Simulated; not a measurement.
Theory: DFT PBE, scalar-relativistic, plane waves, PAW. Cutoff 420 eV, Γ-centred meshes of about 0.25 Å⁻¹ or finer for metals and 0.3 Å⁻¹ for insulators (2π included), Gaussian smearing. No spin polarisation.

These are static total energies at zero pressure.

Two forms of Cu4Sn3 were relaxed alike.

A.

```
Cu Sn
1.0
     6.43198   -3.70151    0.00000
     6.43198    3.70151    0.00000
     0.00000    0.00000    5.30644
Cu Sn
8 6
Direct
  0.00000 0.00000 0.00000
  0.00000 0.00000 0.50000
  0.34714 0.34714 0.50000
  0.34714 0.34714 0.00000
  0.68455 0.31545 0.75000
  0.31545 0.68455 0.25000
  0.65287 0.65287 0.00000
  0.65287 0.65287 0.50000
  0.03522 0.33282 0.75000
  0.66717 0.96479 0.75000
  0.31075 0.68925 0.75000
  0.96479 0.66717 0.25000
  0.33282 0.03522 0.25000
  0.68925 0.31075 0.25000
```

B.

```
Cu Sn
1.0
    -3.99592    3.99592    3.99592
     3.99592   -3.99592    3.99592
     3.99592    3.99592   -3.99592
Cu Sn
8 6
Cartesian
  -0.7499 3.2460 0.7499
  3.2460 0.7499 -0.7499
  0.7499 -0.7499 3.2460
  0.7499 0.7499 0.7499
  -1.2481 1.2481 5.2440
  5.2440 -1.2481 1.2481
  2.7478 2.7478 2.7478
  1.2481 5.2440 -1.2481
  1.9980 2.9969 0.0000
  0.0000 1.9980 2.9969
  0.0000 5.9939 0.9990
  5.9939 0.9990 0.0000
  0.9990 0.0000 5.9939
  2.9969 0.0000 1.9980
```

**Question.** Which would you expect to be lower, and how large is the difference?

**Answer.** A is lower, by 109 meV/atom. A has space group Cmcm (No. 63), 18.0 Å³/atom and no gap on its mesh; B has space group I-43d (No. 220), 18.2 Å³/atom and no gap. Counting all near atoms (those within 1.25 times the shortest distance at each site; a slash parts the counts of unlike sites), A has Cu 10/11, Sn 7/9 and B has Cu 9, Sn 8. Both come from trial cells of a structure search.

With atoms moved at random, A came back. B had no clear such test and can be a saddle point.

Of two of the runs behind this (PBE cell relaxation; inputs of 14 atoms), the shorter needed 2.4 min of wall time and the longer 6.7 min, on one thread of Intel Xeon 6975P-C (Granite Rapids). Launch command: `dft run input.yaml --threads 1 --pin off --max-ram 2560MiB --backend cpu --events-out ev --progress --plain --runs-dir out`. The hosts were shared, and the program was a development build.
